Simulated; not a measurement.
# Calculated ³⁹K NMR of the central transition for KTh6F25

Cell: a structure deposited in the COD, its atoms then relaxed with PBE in this cell.

Space group R-3m:H (No. 166); a = 8.3130, c = 25.2620 Å, γ = 120.00°.

| site | Wyckoff | site symmetry | x | y | z |
| --- | --- | --- | --- | --- | --- |
| K | 3a | -3m | 0.0000 | 0.0000 | 0.0000 |
| Th | 18h | .m | 0.1671 | 0.8329 | 0.4248 |
| F8 | 6c | 3m | 0.0000 | 0.0000 | 0.4502 |
| F10 | 18h | .m | 0.8578 | 0.1422 | 0.2694 |
| F16 | 9e | .2/m | 0.1667 | 0.3333 | 0.3333 |
| F19 | 18g | .2 | 0.3249 | 0.0000 | 0.5000 |
| F25 | 18h | .m | 0.1463 | 0.8537 | 0.6023 |
| F31 | 6c | 3m | 0.0000 | 0.0000 | 0.2095 |

One atom of each set is listed; the run and its k-mesh use a cell of 32 atoms with edges of 9.69, 9.69, 9.69 Å.

Method: Kohn–Sham DFT, r2SCAN, plane waves and PAW, scalar-relativistic, 500 eV cutoff, Γ-centred 4×4×4 k-points, Fermi–Dirac smearing 0.02 eV.

³⁹K has I = 3/2 and Q = 60.30 mb (Pyykkö 2018); at 11.7 T its Larmor frequency is ν₀ = 23.3 MHz. Only the quadrupole interaction is simulated: positions count from each site's isotropic chemical shift, and J coupling is left out, as are shift anisotropy and dipolar coupling, which fast spinning averages.

Question: What does the ³⁹K spectrum (fast magic-angle spinning) show for each site?

Answer: 

```
site          first shell  C_Q (MHz)     η  P_Q (MHz)  δ_QIS (ppm)  breadth (kHz)
   K  12 F at 3.15–3.19 Å      0.814  0.00      0.814        -30.5           1.52
```

δ_QIS = −(ν_Q²/30ν₀²)[I(I+1) − 3/4](1 + η²/3) × 10⁶ ppm with ν_Q = 3|C_Q|/[2I(2I−1)]; it falls as 1/B₀² in ppm, and the breadth as 1/B₀ in kHz.

An axis of threefold or higher order runs through K, so V_zz lies along it and η is zero.

Run time: the run behind this (32 atoms in its input) took 2.3 min (wall time) on one thread of Intel Xeon 6975P-C (Granite Rapids). Command: `dft run input.yaml --threads 1 --pin off --max-ram 3072MiB --backend cpu --events-out ev --progress --plain --runs-dir out`. The host was shared, so the time is rough. The program was a development build.
